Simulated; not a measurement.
Deforming CrN

```
CELL_PARAMETERS angstrom
0.00000 2.07311 2.07311
2.07311 0.00000 2.07311
2.07311 2.07311 0.00000
ATOMIC_POSITIONS crystal
Cr 0.00000 0.00000 0.00000
N 0.50000 0.50000 0.50000
```

Atom numbers follow the list: Cr1, N2.

Conventional cell: a = 4.146 Å, b = 4.146 Å, c = 4.146 Å, α = 90.00°, β = 90.00°, γ = 90.00°. Around Cr (atom 1) lie 6 N at 2.07 Å. N (atom 2) is surrounded by 6 Cr at 2.07 Å.

The cell was built from the rocksalt type and relaxed in the same program, and has space group Fm-3m; it needn't be a known or the stable phase.

Other magnetic orders may lie lower; this is the state that the run reached.

The calculation used an electronic-structure code, DFT, PBE, PAW with the program's default frozen-core files, scalar-relativistic.

Sampling and basis: a Γ-centred 13×13×13 k mesh, Fermi–Dirac smearing of 0.08 eV, cutoff 420 eV, spin-polarised from start moments Cr1 3 μB.

The unchanged cell is at 0.00 GPa, so energy changes include a term −P ΔV where the volume moves.

In a metal, stresses and small energies carry noise from the k mesh.

x, y and z are the Cartesian axes of the cell as listed; fractional coordinates follow a strain, and an engineering shear is twice the off-diagonal strain component.

**Question.** One change gave: energy change +47.3 meV/atom; stress change (xx, yy, zz, yz, xz, xy) 24.22, 24.22, 8.87, 0.00, 0.00, 0.00 GPa, compression positive; moment 2.47 → 1.98 μB. Which change was it?
A. equal xy, yz and zx engineering shear strains of +1 %
B. x and y strained by -4 %, z held
C. atom 1 (Cr) moved by (0.0000, 0.0000, 0.0800) Å

**Answer.** B. For equal xy, yz and zx engineering shear strains of +1 %: energy change +0.8 meV/atom; stress change (xx, yy, zz, yz, xz, xy) -0.07, -0.07, -0.07, -0.98, -0.98, -0.98 GPa, compression positive; moment 2.47 → 2.46 μB. For atom 1 (Cr) moved by (0.0000, 0.0000, 0.0800) Å: energy change +3.4 meV/atom; stress change (xx, yy, zz, yz, xz, xy) -0.05, -0.05, 2.47, 0.00, 0.00, 0.00 GPa, compression positive; change of the force on Cr1 (0.000, 0.000, -0.186) eV/Å; moment 2.47 → 2.46 μB.

**Question.** What force constant does this one finite step give for Cr1 along its displacement (all its periodic images move with it)?

**Answer.** k = −ΔF·u/|u|² = 2.33 eV/Å², so the force pulls the atom back.

Run times: 4 timed runs behind this (inputs of 2 atoms) took 6.2 to 19 s of wall time each, on one thread (processor not recorded). The program was a development build.
